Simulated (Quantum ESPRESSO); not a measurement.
Here is a Quantum ESPRESSO 7.5 calculation.

File pw.in:

```
&CONTROL
  calculation = 'vc-relax'
  prefix = 'pwscf'
  outdir = './tmp'
  pseudo_dir = './pseudo'
  tprnfor = .true.
  tstress = .true.
  disk_io = 'low'
  nstep = 40
  forc_conv_thr = 0.0004
  etot_conv_thr = 1d-05
/
&SYSTEM
  ibrav = 0
  A = 4.18743651
  nat = 2
  ntyp = 2
  ecutwfc = 70
  nbnd = 15
  input_dft = 'pz'
  occupations = 'smearing'
  smearing = 'fd'
  degauss = 0.00367493
/
&ELECTRONS
  conv_thr = 4d-10
  electron_maxstep = 120
  mixing_beta = 0.5
/
&IONS
  ion_dynamics = 'bfgs'
/
&CELL
  cell_dynamics = 'bfgs'
  press = 0
  press_conv_thr = 0.3
/
ATOMIC_SPECIES
Ti    47.8670 Ti_ONCV_PBE-1.2.upf
S     32.0600 S_ONCV_PBE-1.2.upf
CELL_PARAMETERS alat
   0.0000000000    0.7071067807    0.7071067807
   0.7071067807    0.0000000000    0.7071067807
   0.7071067807    0.7071067807    0.0000000000
ATOMIC_POSITIONS alat
Ti     0.0000000000    0.0000000000    0.0000000000
S      0.3535533904    0.3535533904    0.3535533904
K_POINTS automatic
8 8 8 0 0 0
```

Potentials or basis: SG15 PBE 1.2.

Command:

```console
$ OMP_NUM_THREADS=1 pw.x -in pw.in > pw.out
```

Task: Estimate the relaxed cell.

Result: a = 3.780 Å, b = 3.780 Å, c = 3.780 Å, α = 60.00°, β = 60.00°, γ = 60.00°.

Task: Predict the space group after relaxing (to 0.05 Å).

Result: F-43m (No. 216).

Task: Estimate the band gap on the k mesh.

Result: None (metal or under the smearing width).

Final structure:
```
Ti S
1.0
     0.00000    2.67308    2.67308
     2.67308    0.00000    2.67308
     2.67308    2.67308    0.00000
Ti S
1 1
Direct
  0.00000 0.00000 0.00000
  0.25000 0.25000 0.25000
```

Run time: the LDA cell relaxation behind this (2 atoms in its input) took 3.2 min on one thread of Arm Neoverse V1. The host was shared with other jobs, which can slow a run.
